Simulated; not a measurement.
A relaxed cell of ZrTiO4 is given with its symmetry left out. The cell was found from a structure generator's guess, not taken from experiment.

Computed with DFT PBE, scalar-relativistic, plane waves, PAW. Cutoff 420 eV, Γ-centred mesh, Gaussian smearing, no spin polarisation.

```
CELL_PARAMETERS angstrom
3.51296 0.00000 0.00000
0.00000 3.51296 0.00000
0.00000 0.00000 5.28427
ATOMIC_POSITIONS crystal
Zr 0.50000 0.50000 0.50000
Ti 0.00000 0.00000 0.00000
O 0.00000 0.50000 0.31241
O 0.00000 0.50000 0.83590
O 0.50000 0.00000 0.68759
O 0.50000 0.00000 0.16410
```

Formation energies are uncorrected and refer to the elements' standard structures at the same level (O₂ as a molecule).

Problem. Find its symmetry and describe it.

Solution. P-4m2 (No. 115), with Zr and Ti ordered on fluorite sites. Conventional cell: a = 3.513 Å, c = 5.284 Å. Zr has 4 O at 2.02 Å, 4 O at 2.50 Å, 4 Zr at 3.51 Å and 8 Ti at 3.63 Å; Ti has 4 O at 1.96 Å, 4 O at 2.41 Å, 4 Ti at 3.51 Å and 8 Zr at 3.63 Å; O on its first site has 2 Zr at 2.02 Å and 2 Ti at 2.41 Å; O on its second site has 2 Ti at 1.96 Å and 2 Zr at 2.50 Å.

Problem. How far does it lie from the elements in energy?

Solution. −3.093 eV/atom.

Problem. Is it a metal?

Solution. No, the gap on the 8×8×6 mesh is 2.40 eV.

The last run used an 8×8×6 mesh (in the run's order of axes) for its 6-atom cell and Gaussian smearing of 0.02 eV. Kohn–Sham gaps at this level usually fall short of measured ones. Symmetry constrained the relaxation, so the result can be a saddle point. Another cell of ZrTiO4 relaxed alike, in Cc, lies 115 meV/atom lower, so this cell isn't the stable form at this level.

Wall-clock times, where recorded: PBE single point (6 atoms), 16 s; PBE cell relaxation (3 runs, 6 to 12 atoms), 27 to 79 s each. They ran on one thread of Intel Xeon Platinum 8488C (Sapphire Rapids). Launch command: `dft run input.yaml --threads 1 --pin off --max-ram 2560MiB --backend cpu --events-out ev --progress --plain --runs-dir out`. The times give a sense of scale, and aren't a controlled comparison. The hosts were shared, and the program was a development build.
